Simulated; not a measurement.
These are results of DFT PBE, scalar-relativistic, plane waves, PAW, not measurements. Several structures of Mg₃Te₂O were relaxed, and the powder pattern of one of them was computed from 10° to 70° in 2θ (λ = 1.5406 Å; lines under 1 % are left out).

Cu Kα1 powder pattern (kinematic, no thermal factors).
2θ (°) (relative intensity): 13.49 (14), 17.94 (22), 22.19 (22), 26.34 (93), 26.99 (100), 27.18 (16), 29.46 (38), 30.29 (21), 33.57 (18), 36.33 (6), 38.21 (3), 38.67 (30), 40.51 (6), 40.61 (15), 41.27 (17), 43.01 (20), 43.71 (6), 45.26 (52), 45.28 (1), 46.95 (4), 50.01 (28), 51.14 (29), 51.62 (6), 51.67 (3), 51.84 (6), 53.51 (4), 54.21 (10), 55.63 (8), 55.76 (12), 56.12 (9), 57.53 (3), 58.00 (1), 58.87 (2), 61.13 (10), 63.00 (4), 63.29 (1), 63.44 (1), 64.67 (7), 66.46 (7), 67.14 (1), 68.05 (5), 69.29 (6), 69.42 (3), 69.57 (5)

**Question.** Which structure gives it?
A.

```
Mg Te O
1.0
     7.26095    0.00000    0.00000
    -3.63047    6.28817    0.00000
     0.00000    0.00000    6.38749
Mg Te O
3 2 1
Direct
  0.73678 0.00000 0.00000
  0.00000 0.73678 0.00000
  0.26322 0.26322 0.00000
  0.33333 0.66667 0.00000
  0.66667 0.33333 0.00000
  0.00000 0.00000 0.00000
```

B.

```
Mg Te O
1.0
    -2.10139    6.55688    2.66734
     2.10139   -6.55688    2.66734
     2.10139    6.55688   -2.66734
Mg Te O
3 2 1
Direct
  0.31202 0.18030 0.13172
  0.04858 0.18030 0.86828
  0.85282 0.35282 0.50000
  0.66949 0.00887 0.66061
  0.34826 0.00887 0.33939
  0.99883 0.99883 0.00000
```

C.

```
Mg Te O
1.0
     6.60323   -3.36907    0.00000
     6.60323    3.36907    0.00000
     0.00000    0.00000    6.16850
Mg Te O
6 4 2
Cartesian
  8.3601 1.1751 1.5421
  4.8464 1.1751 1.5421
  0.0000 0.0000 0.0000
  8.3601 -1.1751 4.6264
  4.8464 -1.1751 4.6264
  0.0000 0.0000 3.0842
  4.5922 1.6519 4.6264
  8.6143 -1.6519 1.5421
  8.6143 1.6519 4.6264
  4.5922 -1.6519 1.5421
  6.6032 2.0929 1.5421
  6.6032 -2.0929 4.6264
```

**Answer.** B. Its strongest line, at 2θ = 26.99°, has d = λ/(2 sin θ) = 3.301 Å and is the (1 0 1) reflection of the conventional Imm2 cell with a = 4.203 Å, b = 13.114 Å, c = 5.335 Å. The others have their strongest lines at 13.9° (A); 28.2° (C).

The cells needn't be stable.
